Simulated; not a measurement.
A trial cell of In3GaAs4, before relaxation:

Space group I-42m (No. 121). a = 5.960 Å, b = 5.960 Å, c = 11.920 Å, α = 90.00°, β = 90.00°, γ = 90.00°
```tsv
atom	site	symmetry	x	y	z
In	2b	-42m	0.5000	0.5000	0.0000
In	4d	-4..	0.5000	0.0000	0.2500
Ga	2a	-42m	0.0000	0.0000	0.0000
As	8i	..m	0.7430	0.7430	0.3790
```

Computed with an electronic-structure code, DFT PBE, scalar-relativistic, plane waves, PAW. Cutoff 420 eV, Gaussian smearing, Γ-centred meshes. Cell and atoms relax first on a coarse mesh, the cell is then made exact in the group found at 0.06 to 0.08 Å, and last on a converged mesh; the steps can't lower the symmetry of their start. No spin polarisation.

A guess keeps its type if space group and coordination stay and the shape of the cell changes little (axis ratios within about 15 %, angles within 6°); the volume may change.

Question: Does it keep its structure type, or change into something else?

Answer: It keeps its type. The symmetry stays I-42m (No. 121). The volume per atom grows by 5.9 %, from 26.5 to 28.0 Å³. The shortest distance stays 2.51 Å (Ga–As). The ratio c/a of the conventional cell changes by a factor of 1.00. Counting neighbours within 15 % of an atom's shortest distance, the start has As 4, Ga 4, In 4 and the end As 4, Ga 4, In 4.

The last run used an 8×8×8 mesh for its 8-atom cell and Gaussian smearing of 0.10 eV. A later test with randomly moved atoms came back to the same energy, though modes that don't fit the test's cell weren't probed.

Cost: of two of the runs behind this (PBE cell relaxation; inputs of 8 atoms), the shorter needed 96 s of wall time and the longer 7.7 min, on one thread of Arm Neoverse V1. Launch command: `dft run input.yaml --threads 1 --pin off --max-ram 2560MiB --backend cpu --events-out ev --progress --plain --runs-dir out`. The hosts were shared with other jobs. The program was a development build.
